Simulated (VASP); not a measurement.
# GePd (Pm-3m) in VASP: notebook, part 2 of 2

VASP 6.6.1.

## 3. Single point, PBE+U

Input file INCAR:

```
SYSTEM = GePd
PREC = Accurate
ENCUT = 520
EDIFF = 1E-6
ISMEAR = -1
SIGMA = 0.05
LREAL = .FALSE.
LASPH = .TRUE.
NELM = 80
ALGO = Normal
ISIF = 2
LWAVE = .FALSE.
LCHARG = .FALSE.
LMAXMIX = 4
LDAU = .TRUE.
LDAUTYPE = 2
LDAUL = -1 2
LDAUU = 0 6
LDAUJ = 0 0
LDAUPRINT = 1
GGA = PE
```

Input file KPOINTS:

```
Automatic mesh
0
G
  8 8 8
  0 0 0
```

Input file POSCAR:

```
GePd
1.0
    3.1716700000      0.0000000000      0.0000000000
    0.0000000000      3.1716700000      0.0000000000
    0.0000000000      0.0000000000      3.1716700000
Ge Pd
1 1
Direct
    0.0000000000      0.0000000000      0.0000000000
    0.5000000000      0.5000000000      0.5000000000
```

Potentials or basis: VASP PAW PBE potentials, release 64 (Ge_d, Pd).

Command:

```bash
$ cat potpaw_PBE.64/Ge_d/POTCAR potpaw_PBE.64/Pd/POTCAR > POTCAR
$ mpirun -np 1 vasp_std > vasp.out
```

OUTCAR:

```text
SYSTEM = GePd
   PREC = Accurate
   ENCUT = 520
   EDIFF = 1E-6
   ISMEAR = -1
   LREAL = .FALSE.
   LASPH = .TRUE.
   NELM = 80
   ISIF = 2
   GGA = PE

 ion  position               nearest neighbor table
   1  0.000  0.000  0.000-   2 2.75   2 2.75   2 2.75   2 2.75   2 2.75   2 2.75   2 2.75   2 2.75

   2  0.500  0.500  0.500-   1 2.75   1 2.75   1 2.75   1 2.75   1 2.75   1 2.75   1 2.75   1 2.75

  LATTYP: Found a simple cubic cell.
 ALAT       =     3.1716700000

  Lattice vectors:

 A1 = (   3.1716700000,   0.0000000000,   0.0000000000)
 A2 = (   0.0000000000,   3.1716700000,   0.0000000000)
 A3 = (   0.0000000000,   0.0000000000,   3.1716700000)

Analysis of symmetry for initial positions (statically):
=====================================================================
 Subroutine PRICEL returns:
 Original cell was already a primitive cell.

 Routine SETGRP: Setting up the symmetry group for a
 simple cubic supercell.

 Subroutine GETGRP returns: Found 48 space group operations
 (whereof 48 operations were pure point group operations)
 out of a pool of 48 trial point group operations.

The static configuration has the point symmetry O_h .
[... 198 lines left out ...]

 E-fermi :   8.2978     XC(G=0): -12.3442

 val. band max:        8.2843206965   @ k =   0.5000   0.3750   0.2500
 cond. band min:       8.4014122344   @ k =   0.2500   0.2500   0.0000
 fundamental gap:      0.1170915379
 Fermi energy:         8.2977864890

 k-point     1 :       0.0000    0.0000    0.0000
  band No.  band energies     occupation
      1     -16.3651      2.00000
      2     -16.3651      2.00000
      3     -16.3126      2.00000
      4     -16.3126      2.00000
      5     -16.3126      2.00000
      6      -3.1534      2.00000
[... 433 lines left out ...]
      3     -16.3297      2.00000
      4     -16.3287      2.00000
      5     -16.2867      2.00000
      6      -0.3120      2.00000
[... 8 lines left out ...]
     15      13.2824      0.00000
     16      18.6839      0.00000

 [... further k-points ...]

------------------------ aborting loop because EDIFF is reached ----------------------------------------

  FORCE on cell =-STRESS in cart. coord.  units (eV):
  Direction    XX          YY          ZZ          XY          YZ          ZX
  --------------------------------------------------------------------------------------
  -------------------------------------------------------------------------------------
  Total       -1.0957447     -1.0957447     -1.0957447      0.0000000      0.0000000     -0.0000000
  in kB      -55.0244837    -55.0244837    -55.0244837      0.0000000      0.0000000     -0.0000000
  external PRESSURE =     -55.0244837 kB  Pullay stress =       0.0000000 kB

 VOLUME and BASIS-vectors are now :
 -----------------------------------------------------------------------------
  energy-cutoff  :      520.00
  volume of cell :       31.91
      direct lattice vectors                 reciprocal lattice vectors
     3.171670000  0.000000000  0.000000000     0.315291313  0.000000000  0.000000000
     0.000000000  3.171670000  0.000000000     0.000000000  0.315291313  0.000000000
     0.000000000  0.000000000  3.171670000     0.000000000  0.000000000  0.315291313

 POSITION                                       TOTAL-FORCE (eV/Angst)
 -----------------------------------------------------------------------------------
      0.00000      0.00000      0.00000         0.000000      0.000000      0.000000
      1.58584      1.58584      1.58584         0.000000      0.000000      0.000000
 -----------------------------------------------------------------------------------
    total drift:                                0.000000      0.000000     -0.000000

  FREE ENERGIE OF THE ION-ELECTRON SYSTEM (eV)
  ---------------------------------------------------
  free  energy   TOTEN  =        -7.5261216392 eV

  energy  without entropy=       -7.5160580210  energy(sigma->0) =       -7.52108983
```

OSZICAR:

```text
N       E                     dE             d eps       ncg     rms          rms(c)
DAV:   1     0.147514728801E+03    0.14751E+03   -0.12985E+04  1256   0.366E+03
DAV:   2     0.436028388011E+01   -0.14315E+03   -0.13958E+03  1192   0.563E+02
DAV:   3    -0.723071149833E+01   -0.11591E+02   -0.11562E+02  1280   0.109E+02
DAV:   4    -0.743453083938E+01   -0.20382E+00   -0.20380E+00  1376   0.140E+01
DAV:   5    -0.743921874554E+01   -0.46879E-02   -0.46879E-02  1448   0.223E+00    0.973E+00
DAV:   6    -0.746793434269E+01   -0.28716E-01   -0.12934E-01  1456   0.484E+00    0.592E+00
DAV:   7    -0.752292945770E+01   -0.54995E-01   -0.18946E-01  1424   0.460E+00    0.130E+00
DAV:   8    -0.752622001070E+01   -0.32906E-02   -0.13688E-02  1432   0.145E+00    0.322E-01
DAV:   9    -0.752624771510E+01   -0.27704E-04   -0.52357E-03  1392   0.128E+00    0.701E-02
DAV:  10    -0.752612661452E+01    0.12110E-03   -0.33723E-04  1464   0.395E-01    0.253E-02
DAV:  11    -0.752612289521E+01    0.37193E-05   -0.93465E-06  1336   0.316E-02    0.787E-03
DAV:  12    -0.752612148254E+01    0.14127E-05   -0.19272E-06  1096   0.146E-02    0.293E-03
DAV:  13    -0.752612163922E+01   -0.15668E-06   -0.11491E-07   624   0.287E-03
   1 F= -.75261216E+01 E0= -.75210898E+01  d E =-.100636E-01
```

What came out:

```
Free energy            : -7.5261 eV
Pressure               : -5.5 GPa
Band gap on the k mesh : none (metal or under the smearing width)
```

Eigenvalues of the final occupation matrices:
```csv
site,spin,trace,eigenvalues
site 2 d,1,4.71,0.92 0.92 0.92 0.97 0.97
site 2 d,2,4.71,0.92 0.92 0.92 0.97 0.97
```

Caveat: U without spin polarisation on a metal has little footing; the U is typed as a test and isn't derived for this compound.

## 4. Single point, PBE+U

Changes to INCAR since step 3:

```diff
@@ -17,3 +17,3 @@
 LDAUL = -1 2
-LDAUU = 0 6
+LDAUU = 0 8
 LDAUJ = 0 0
```

KPOINTS is that of step 3.

POSCAR is that of step 3.

Command:

```bash
$ cat potpaw_PBE.64/Ge_d/POTCAR potpaw_PBE.64/Pd/POTCAR > POTCAR
$ mpirun -np 1 vasp_std > vasp.out
```

Results (log left out):

```yaml
Free_energy: -7.1666 eV
Pressure: -8.9 GPa
Band_gap_on_the_k_mesh: none (metal or under the smearing width)
```

Levels at points of the mesh, in eV from the Fermi level:
| k point | band 9 | band 10 | band 11 | band 12 | band 13 | band 14 | band 15 | band 16 |
| --- | --- | --- | --- | --- | --- | --- | --- | --- |
| (0.00, 0.00, 0.00) | -4.09 | -4.09 | -4.09 | 3.05 | 3.05 | 3.05 | 7.39 | 8.89 |
| (0.50, 0.00, 0.00) | -5.10 | -5.10 | -4.03 | -2.36 | 6.26 | 6.26 | 8.86 | 9.60 |
| (0.50, 0.50, 0.00) | -4.67 | -3.62 | -2.72 | -2.72 | -1.53 | 2.98 | 6.00 | 13.00 |
| (0.50, 0.50, 0.50) | -4.67 | -3.58 | -3.58 | 2.71 | 2.71 | 2.71 | 4.34 | 4.34 |

Eigenvalues of the final occupation matrices:
```csv
site,spin,trace,eigenvalues
site 2 d,1,4.93,0.97 0.97 0.97 1.01 1.01
site 2 d,2,4.93,0.97 0.97 0.97 1.01 1.01
```

Caveat: U without spin polarisation on a metal has little footing; the U is typed as a test and isn't derived for this compound.

## 5. The runs side by side

```tsv
U	gap on the mesh (eV)	pressure (GPa)
Pd d U = 5 eV	none	-4.5
Pd d U = 6 eV	none	-5.5
Pd d U = 8 eV	none	-8.9
```

Alike in all rows: task single point; level PBE+U; potentials or basis VASP PAW PBE potentials, release 64 (Ge_d, Pd); no spin polarisation; cell as given; k mesh 8 × 8 × 8; cutoff (eV) 520; smearing fermi-dirac 0.05 eV.

Every run on the cell as given and a fine mesh finds a metal.

Caveats: U without spin polarisation on a metal has little footing; the U is typed as a test and isn't derived for this compound.

Absolute energies hang on the potentials; compare differences alone.
